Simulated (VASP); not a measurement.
Set up this calculation in VASP 6.6.1, as the native input.

```
Task                   : relaxation of the atoms
Functional             : PBE
Dispersion             : D3(BJ)
Potentials or basis    : VASP PAW PBE potentials, release 64 (Mg, S)
Cutoff                 : 520 eV
k mesh                 : 7 × 7 × 1
Occupations            : gaussian, width 0.03 eV
Spin                   : no spin polarisation
Dipole correction      : yes
Further INCAR settings : ALGO = Fast; EDIFF = 1e-06; IBRION = 2; EDIFFG = -0.01; NSW = 90
```

The structure of MgS lies in POSCAR:

```
MgS
1.0
    3.6409635300      0.0000000000      0.0000000000
    0.0000000000      3.6409635300      0.0000000000
    0.0000000000      0.0000000000     26.8727500000
Mg S
6 6
Direct
    0.0000000000      0.0000000000      0.2604869200
    0.5000000000      0.5000000000      0.3562921500
    0.0000000000      0.0000000000      0.4520973800
    0.5000000000      0.5000000000      0.5479026200
    0.0000000000      0.0000000000      0.6437078500
    0.5000000000      0.5000000000      0.7395130800
    0.5000000000      0.5000000000      0.2604869200
    0.0000000000      0.0000000000      0.3562921500
    0.5000000000      0.5000000000      0.4520973800
    0.0000000000      0.0000000000      0.5479026200
    0.5000000000      0.5000000000      0.6437078500
    0.0000000000      0.0000000000      0.7395130800
```

The cell was built by a generator and needn't be a form met in nature.

One way to write it, as run:

INCAR

```
SYSTEM = MgS
PREC = Accurate
ENCUT = 520
EDIFF = 1E-6
ISMEAR = 0
SIGMA = 0.03
LREAL = .False.
LASPH = .True.
NELM = 120
ALGO = Fast
ISIF = 2
LWAVE = .False.
LCHARG = .False.
LDIPOL = .True.
IDIPOL = 3
DIPOL = 0.5 0.5 0.500
GGA = PE
IVDW = 12
IBRION = 2
NSW = 90
EDIFFG = -0.01
KPAR = 4
```

KPOINTS

```
regular mesh
0
Gamma
  7 7 1
  0 0 0
```

Potentials or basis: VASP PAW PBE potentials, release 64 (Mg, S).

Launch:

```console
$ cat potpaw_PBE.64/Mg/POTCAR potpaw_PBE.64/S/POTCAR > POTCAR
$ mpirun -np 4 vasp_std > vasp.out
```

It gave:

```yaml
Energy_gained_by_relaxing: 11.2 meV/atom
Ionic_steps: 10
Largest_force_after_relaxing: 0.005 eV/Å
Band_gap_on_the_k_mesh: 3.08 eV, indirect (least direct gap 3.15 eV)
Dispersion_energy_per_atom: -0.317 eV
```

It took 5.3 min on 4 MPI ranks on Intel(R) Xeon(R) Platinum 8488C (Sapphire Rapids) (shared host), peak memory 0.47 GiB a rank.
